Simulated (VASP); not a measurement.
Set up this calculation in VASP 6.6.1, as the native input.

| Quantity | Value |
| --- | --- |
| Task | single point |
| Functional | r2SCAN |
| Potentials or basis | VASP PAW PBE potentials, release 64 (Y_sv, N) |
| Cutoff | 520 eV |
| k mesh | 8 × 8 × 8 |
| Occupations | gaussian, width 0.01 eV |
| Spin | no spin polarisation |
| Dipole correction | no |
| Further INCAR settings | ALGO = Normal; EDIFF = 1e-06; NBANDS = 15 |

Crystal: YN.

```
Y N
1.0
     0.00000    2.75777    2.75777
     2.75777    0.00000    2.75777
     2.75777    2.75777    0.00000
Y N
1 1
Direct
  0.00000 0.00000 0.00000
  0.25000 0.25000 0.25000
```

The cell was built by a generator and needn't be a form met in nature.

The cell isn't the ideal one: hydrostatic strain +4.7%.

The input as run:

POSCAR

```
YN
1.0
    0.0000000000      2.7577701762      2.7577701762
    2.7577701762      0.0000000000      2.7577701762
    2.7577701762      2.7577701762      0.0000000000
Y N
1 1
Direct
    0.0000000000      0.0000000000      0.0000000000
    0.2500000000      0.2500000000      0.2500000000
```

INCAR.step1

```
PREC = Accurate ; ENCUT = 520
ISMEAR = 0 ; SIGMA = 0.01
LREAL = False ; LASPH = True
NELM = 100 ; NBANDS = 15
GGA = PE ; ALGO = Normal
EDIFF = 1E-4 ; LWAVE = True
LCHARG = False
```

INCAR.step2

```
PREC = Accurate ; ENCUT = 520
EDIFF = 1E-6 ; ISMEAR = 0
SIGMA = 0.01 ; LREAL = False
LASPH = True ; NELM = 100
ALGO = Normal ; ISIF = 2
LWAVE = False ; LCHARG = True
METAGGA = R2SCAN ; LMIXTAU = True
LELF = True ; LVHAR = True
NBANDS = 15 ; ISTART = 1
```

KPOINTS

```
Automatic mesh
0
Gamma
  8 8 8
```

Potentials or basis: VASP PAW PBE potentials, release 64 (Y_sv, N).

Launch:

```sh
$ cat potpaw_PBE.64/Y_sv/POTCAR potpaw_PBE.64/N/POTCAR > POTCAR
$ cp INCAR.step1 INCAR
$ mpirun -np 1 vasp_std > vasp.out
$ cp INCAR.step2 INCAR
$ mpirun -np 1 vasp_std > vasp.out
```

It gave:

```yaml
Pressure: -12.5 GPa
Band_gap_on_the_k_mesh: 2.15 eV, indirect (least direct gap 2.51 eV)
```

Caveat: the PAW data sets were made with another functional, which shifts forces and pressure a little.

It took 72 s on 1 thread of Intel(R) Xeon(R) Platinum 8559C (Emerald Rapids) (shared host), peak memory 0.19 GiB.
